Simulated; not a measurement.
Level of theory: DFT PBE, scalar-relativistic, plane waves, PAW. Cutoff 420 eV, Γ-centred meshes of about 0.25 Å⁻¹ or finer for metals and 0.3 Å⁻¹ for insulators (2π included), Gaussian smearing. Collinear spin where magnetic atoms keep a moment.

Relaxed structures of ZnO₅, with energies over the first row. Coordination counts O atoms around Zn (those within 1.25 times the shortest such distance or 1.15 times the sum of covalent radii, 1.27 where that leaves under three).

| # | form | sites | V (Å³/atom) | coordination | ΔE (meV/atom) | moments |
| --- | --- | --- | --- | --- | --- | --- |
| 1 | P3m1 | Zn 1a; O 1c, 1c, 1a, 1a, 1b | 19.5 | Zn 3 | 0 | opposed moments up to 0.6 μB |
| 2 | C2/m | Zn 2b; O 8j, 2a | 14.3 | Zn 4 | 260 | no moments |

A further structure, relaxed alike (ferromagnetic moments up to 0.6 μB):

Space group P6/mmm (No. 191). a = 6.491 Å, b = 6.491 Å, c = 3.583 Å, α = 90.00°, β = 90.00°, γ = 120.00°
```csv
atom,site,symmetry,x,y,z
Zn,1a,6/mmm,0.0000,0.0000,0.0000
O,4h,3m.,0.3333,0.6667,0.3311
O,1b,6/mmm,0.0000,0.0000,0.5000
```

Task: Where does it fall in the ranking, and at what energy?

Result: It falls between rows 1 and 2, 204 meV/atom above row 1, with space group P6/mmm (No. 191) and 21.8 Å³/atom. Counting O atoms around Zn, this cell has Zn 2 and row 1 has Zn 3. This cell and row 1 both hold O–O pairs. Zn has 2 O at 1.79 Å; O on a site of symmetry 3m has 1 O at 1.21 Å; around O on a site of symmetry 6/mmm lie 2 Zn at 1.79 Å.

Weakly bound directions are ill-defined at this level, which has no dispersion term (P3m1, P6/mmm, C2/m), and this can change margins and order among such cells. The magnetic state reached may not be the lowest. Row 1 has imaginary phonons (to 62i cm⁻¹), so it is a saddle point at this level. A kick in its own cell came back all the same. Other cells relaxed within their symmetry can be saddle points. Some structure types and database cells were kept out of the candidates from the start, so a known form may be missing.

Wall times, where recorded: PBE cell relaxation (3 runs, 6 atoms), 19 s to 8.6 min each on one thread; PBE phonon run, 4.8 min on 3 threads. They ran on Intel Xeon Platinum 8488C (Sapphire Rapids). Launch command of the longest: `dft run input.yaml --threads 1 --pin off --max-ram 2560MiB --backend cpu --events-out ev --progress --plain --runs-dir out`. This isn't a like-for-like benchmark. The hosts were shared, and the program was a development build.
